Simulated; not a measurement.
**Sb$_{2}$O$_{5}$ (P-62m) at 2 levels of theory**

One geometry, relaxed with PBE; plane waves with PAW potentials, scalar-relativistic. No spin polarisation. Gaps are the least over mesh and band path; pressure is positive in compression.

```cif
data_structure
_symmetry_space_group_name_H-M 'P-62m'
_symmetry_Int_Tables_number 189
_cell_length_a 6.1934
_cell_length_b 6.1934
_cell_length_c 3.8660
_cell_angle_alpha 90.000
_cell_angle_beta 90.000
_cell_angle_gamma 120.000
_cell_volume 128.42
loop_
_atom_site_label
_atom_site_type_symbol
_atom_site_symmetry_multiplicity
_atom_site_Wyckoff_symbol
_atom_site_fract_x
_atom_site_fract_y
_atom_site_fract_z
_atom_site_occupancy
Sb1 Sb 2 d 0.33333 0.66667 0.50000 1
O1 O 2 c 0.33333 0.66667 0.00000 1
O2 O 3 g 0.00000 0.37415 0.50000 1
```

| level | cutoff (eV) | k mesh | gap (eV) | pressure (GPa) |
| --- | --- | --- | --- | --- |
| PBE | 420 | 6×6×10 | 0.17 | 0.0 |

Question: What comes out on the same cell with PBEsol?

Answer:
| level | cutoff (eV) | k mesh | gap (eV) | pressure (GPa) |
| --- | --- | --- | --- | --- |
| PBEsol | 420 | 6×6×10 | 0.13 | -3.1 |

Spin-orbit coupling matters for the bands of heavy elements and is left out.

It was reached by relaxing an invented guess, and it needn't be the stable form of this composition.

Wall time of the runs with 7 atoms in the input, where recorded: PBE cell relaxation, 28 s; PBE single point, 95 s; PBEsol single point, 97 s. They ran on one thread of Intel Xeon 6975P-C (Granite Rapids). This isn't a like-for-like benchmark. The hosts were shared with other jobs. The program was a development build.
